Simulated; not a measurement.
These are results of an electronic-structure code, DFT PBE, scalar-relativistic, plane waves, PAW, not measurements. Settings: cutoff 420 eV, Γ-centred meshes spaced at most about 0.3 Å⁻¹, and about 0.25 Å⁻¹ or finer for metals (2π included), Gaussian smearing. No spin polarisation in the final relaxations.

All energies are static (0 K, no zero-point motion). All come from trial cells, and lower structures may exist.

Problem. These unrelaxed guesses for SbSeBr3 are each relaxed within their symmetry. Order them by the energy at which they end, lowest first.
A.

```cif
data_structure
_symmetry_space_group_name_H-M 'R3m:H'
_symmetry_Int_Tables_number 160
_cell_length_a 7.5672
_cell_length_b 7.5672
_cell_length_c 9.2704
_cell_angle_alpha 90.000
_cell_angle_beta 90.000
_cell_angle_gamma 120.000
_cell_volume 459.72
loop_
_atom_site_label
_atom_site_type_symbol
_atom_site_symmetry_multiplicity
_atom_site_Wyckoff_symbol
_atom_site_fract_x
_atom_site_fract_y
_atom_site_fract_z
_atom_site_occupancy
Sb1 Sb 3 a 0.00000 0.00000 0.00955 1
Se1 Se 3 a 0.00000 0.00000 0.51191 1
Br1 Br 9 b 0.16680 0.83320 0.34582 1
```

B.

```cif
data_structure
_symmetry_space_group_name_H-M 'Pm-3m'
_symmetry_Int_Tables_number 221
_cell_length_a 5.6319
_cell_length_b 5.6319
_cell_length_c 5.6319
_cell_angle_alpha 90.000
_cell_angle_beta 90.000
_cell_angle_gamma 90.000
_cell_volume 178.64
loop_
_atom_site_label
_atom_site_type_symbol
_atom_site_symmetry_multiplicity
_atom_site_Wyckoff_symbol
_atom_site_fract_x
_atom_site_fract_y
_atom_site_fract_z
_atom_site_occupancy
Sb1 Sb 1 a 0.00000 0.00000 0.00000 1
Se1 Se 1 b 0.50000 0.50000 0.50000 1
Br1 Br 3 c 0.50000 0.00000 0.50000 1
```

C.

```cif
data_structure
_symmetry_space_group_name_H-M 'Pm-3m'
_symmetry_Int_Tables_number 221
_cell_length_a 5.2924
_cell_length_b 5.2924
_cell_length_c 5.2924
_cell_angle_alpha 90.000
_cell_angle_beta 90.000
_cell_angle_gamma 90.000
_cell_volume 148.24
loop_
_atom_site_label
_atom_site_type_symbol
_atom_site_symmetry_multiplicity
_atom_site_Wyckoff_symbol
_atom_site_fract_x
_atom_site_fract_y
_atom_site_fract_z
_atom_site_occupancy
Sb1 Sb 1 a 0.00000 0.00000 0.00000 1
Se1 Se 1 b 0.50000 0.50000 0.50000 1
Br1 Br 3 d 0.00000 0.00000 0.50000 1
```

D.

```cif
data_structure
_symmetry_space_group_name_H-M 'Cmmm'
_symmetry_Int_Tables_number 65
_cell_length_a 6.5124
_cell_length_b 9.2026
_cell_length_c 5.1462
_cell_angle_alpha 90.000
_cell_angle_beta 90.000
_cell_angle_gamma 90.000
_cell_volume 308.42
loop_
_atom_site_label
_atom_site_type_symbol
_atom_site_symmetry_multiplicity
_atom_site_Wyckoff_symbol
_atom_site_fract_x
_atom_site_fract_y
_atom_site_fract_z
_atom_site_occupancy
Sb1 Sb 2 a 0.00000 0.00000 0.00000 1
Se1 Se 2 b 0.50000 0.00000 0.00000 1
Br1 Br 4 f 0.25000 0.25000 0.50000 1
Br2 Br 2 c 0.50000 0.00000 0.50000 1
```

Solution. A (ends in R3m, 0 meV/atom), C (ends in Pm-3m, cubic perovskite type, 0.49 eV/atom), D (ends in Cmmm, 0.57 eV/atom), B (ends in Pm-3m, cubic perovskite type, 0.63 eV/atom).

Weakly bound directions are ill-defined at this level, which has no dispersion term (Cmmm), and this can change margins and order among such cells. Spin–orbit coupling, which can matter for Sb, is left out. A magnetic state wasn't ruled out in cells without spin, among them Pm-3m at 34.7 Å³/atom, Cmmm. Cells relaxed within their symmetry can be saddle points. Some types were kept out of the candidates beforehand, so the set may lack a known form.

Run times: 4 of the runs behind this (PBE cell relaxation; inputs of 5 atoms) needed 20 to 83 s of wall time each, on one thread of Arm Neoverse V2. Launch command: `dft run input.yaml --threads 1 --pin off --max-ram 2560MiB --backend cpu --events-out ev --progress --plain --runs-dir out`. The hosts were shared, so the times are rough. The program was a development build.
